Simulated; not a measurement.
**CsCl (rocksalt): a single-point run**

Wanted: a converged single-point run for CsCl (rocksalt), and a check of what comes out. The structure is shown as the input types it.

Method: Kohn-Sham DFT, with the functional, basis and potentials that each input names (as first typed).

1 further run of the same task is left out (set aside as unsound or not needed).

**1. The structure to begin with**

It takes space group Fm-3m (No. 225, cubic). The conventional cell has a = 7.006 Å, b = 7.006 Å, c = 7.006 Å, α = 90.00°, β = 90.00°, γ = 90.00°. Around Cs (site symmetry m-3m) lie 6 Cl at 3.50 Å. Cl (site symmetry m-3m) has 6 Cs at 3.50 Å as nearest neighbours.

Coordinates:

```
CELL_PARAMETERS angstrom
0.00000 3.50292 3.50292
3.50292 0.00000 3.50292
3.50292 3.50292 0.00000
ATOMIC_POSITIONS crystal
Cs 0.50000 0.50000 0.50000
Cl 0.00000 0.00000 0.00000
```

**2. The calculation**

File input.yaml:

```yaml
crystal:
  lattice:
    - [0.0, 3.5029234953, 3.5029234953]
    - [3.5029234953, 0.0, 3.5029234953]
    - [3.5029234953, 3.5029234953, 0.0]
  atoms:
    - { symbol: Cs, position: [0.5, 0.5, 0.5] }
    - { symbol: Cl, position: [0.0, 0.0, 0.0] }
basis:
  ecutwfc: 500
  ecutrho_ratio: 4
kpoints:
  mp_grid: { grid: [6, 6, 6] }
hamiltonian:
  xc: r2scan
  hubbard: { sites: [{ species: Cl, l: p, u_eff: 40.0 }] }
scf:
  occupations: { method: gaussian, width: 0.05 }
  max_iter: 80
output:
  forces: true
  stress: true
```

The run is started by

```console
$ dft run input.yaml --threads 2 --pin off --max-ram 2662MiB --backend cpu --events-out ev --progress --plain --runs-dir out
```

What happens when this is run?

The program finished normally. That alone doesn't make the input a sound one.

The suspect setting: hamiltonian.hubbard.sites is [{species: Cl, l: p, u_eff: 40.0}]. A U of this value distorts the shell's occupations and the levels near the Fermi energy.

Run again and compare: delete hamiltonian.hubbard.sites.

Of two timed runs behind this (inputs of 2 atoms), the shorter took 2 s of wall time and the longer 2.3 s, on 2 threads of Arm Neoverse V2. Among them: r2SCAN single point, 2 s. The hosts were shared with other jobs. The program was a development build.
